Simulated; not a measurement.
# Th, a known structure type with other elements, at an estimated volume

```
Th
1.0
    -2.21105    2.21105    2.21105
     2.21105   -2.21105    2.21105
     2.21105    2.21105   -2.21105
Th
1
Direct
  0.00000 0.00000 0.00000
```

The numbers come from plane-wave PAW DFT: PBE, no spin polarisation, 420 eV, 11×11×11 Γ-centred k points, methfessel-paxton occupations (width 0.0932 eV). Nothing was relaxed.

- Contacts: Th–Th at 3.83 Å: least valence density 0.11 e/Å³ and ELF 0.18 there. These are pseudo-fields; inside the PAW spheres they differ from the all-electron ones.
- Electronic structure: It is a metal, with about 2.7 states/eV a cell as the mean within 0.25 eV of the Fermi level, mostly Th d (72 %) and Th f (20 %).
- Stress: The pressure is -10.4 GPa (compression positive), so with the atoms held at these fractions the cell would first shrink.

Origin: a known structure type with other elements, at an estimated volume, so it need not be a known compound. Caveats: many states at the Fermi level without spin polarisation, so a magnetic state may lie lower.

Run time: the run behind this took 6.3 s of wall time on one thread (processor not recorded). The program was a development build.
